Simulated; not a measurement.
AlRu, 2 atoms in the cell. The structure is tetragonal, space group P4/mmm (No. 123). Conventional cell: a = 2.851 Å, b = 2.851 Å, c = 3.866 Å, α = 90.00°, β = 90.00°, γ = 90.00°. Al (site symmetry 4/mmm) is surrounded by 8 Ru at 2.79 Å and 4 Al at 2.85 Å. Ru (site symmetry 4/mmm) is surrounded by 8 Al at 2.79 Å and 4 Ru at 2.85 Å. The cell was built by a generator and needn't be a form met in nature.

- Program: an electronic-structure code
- Task: single point
- Functional: HF
- Potentials or basis: built-in PAW
- Cutoff: 420 eV (not typed: the program's choice for these potentials)
- k mesh: 5 × 5 × 4
- Occupations: fermi-dirac, width 0.05 eV
- Spin: no spin polarisation

Hardware: 1 × NVIDIA H100 80GB HBM3 with 2 threads of AMD EPYC 7R13 Processor (Zen 3) (shared host).

Q: Estimate the wall time of this run.

A: It took 7.3 s on 1 × NVIDIA H100 80GB HBM3 with 2 threads of AMD EPYC 7R13 Processor (Zen 3) (shared host), peak memory 1.7 GiB. Counts: scf iterations 47, plane waves 625, k points 18, bands 14.
